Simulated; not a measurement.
Below is a relaxed structure of ScAl₃N₄. The cell was found from a structure generator's guess, not taken from experiment.

Theory: DFT PBE, scalar-relativistic, plane waves, PAW. Cutoff 420 eV, Γ-centred mesh, Gaussian smearing, no spin polarisation.

```cif
data_structure
_symmetry_space_group_name_H-M 'P 1'
_symmetry_Int_Tables_number 1
_cell_length_a 4.2160
_cell_length_b 4.2160
_cell_length_c 4.2160
_cell_angle_alpha 90.000
_cell_angle_beta 90.000
_cell_angle_gamma 90.000
_cell_volume 74.94
loop_
_atom_site_label
_atom_site_type_symbol
_atom_site_fract_x
_atom_site_fract_y
_atom_site_fract_z
_atom_site_occupancy
Sc1 Sc 0.00000 0.00000 0.00000 1
Al1 Al 0.50000 0.00000 0.50000 1
Al2 Al 0.50000 0.50000 0.00000 1
Al3 Al 0.00000 0.50000 0.50000 1
N1 N 0.00000 0.50000 0.00000 1
N2 N 0.50000 0.50000 0.50000 1
N3 N 0.00000 0.00000 0.50000 1
N4 N 0.50000 0.00000 0.00000 1
```

Formation energies are uncorrected and refer to the elements' standard structures at the same level (N₂ as a molecule).

Q: What space group does it have?

A: Pm-3m (No. 221), with Sc and Al ordered on rock salt sites. Conventional cell: a = 4.216 Å. Sc has 6 N at 2.11 Å and 12 Al at 2.98 Å; around Al lie 6 N at 2.11 Å, 4 Sc at 2.98 Å and 8 Al at 2.98 Å; around N on a site of symmetry 4/mmm lie 2 Sc at 2.11 Å and 4 Al at 2.11 Å; N on a site of symmetry m-3m has 6 Al at 2.11 Å.

Q: How far does it lie from the elements in energy?

A: −1.213 eV/atom.

Q: Is it a metal?

A: No, the gap on the 6×6×6 mesh is 2.11 eV.

The last run used a 6×6×6 mesh for its 8-atom cell and Gaussian smearing of 0.02 eV. Kohn–Sham gaps at this level usually fall short of measured ones. Symmetry constrained the relaxation, so the result can be a saddle point. Another cell of ScAl3N4 relaxed alike, in P-4m2, lies 134 meV/atom lower, so this cell isn't the stable form at this level.

Wall time of the runs with 8 atoms in the input, where recorded: PBE single point, 1.1 s; PBE cell relaxation (3 runs), 3.6 to 17 s each. They ran on one thread of Intel Xeon 6975P-C (Granite Rapids). Launch command: `dft run input.yaml --threads 1 --pin off --max-ram 2560MiB --backend cpu --events-out ev --progress --plain --runs-dir out`. This isn't a like-for-like benchmark. The hosts were shared, so the times are rough. The program was a development build.
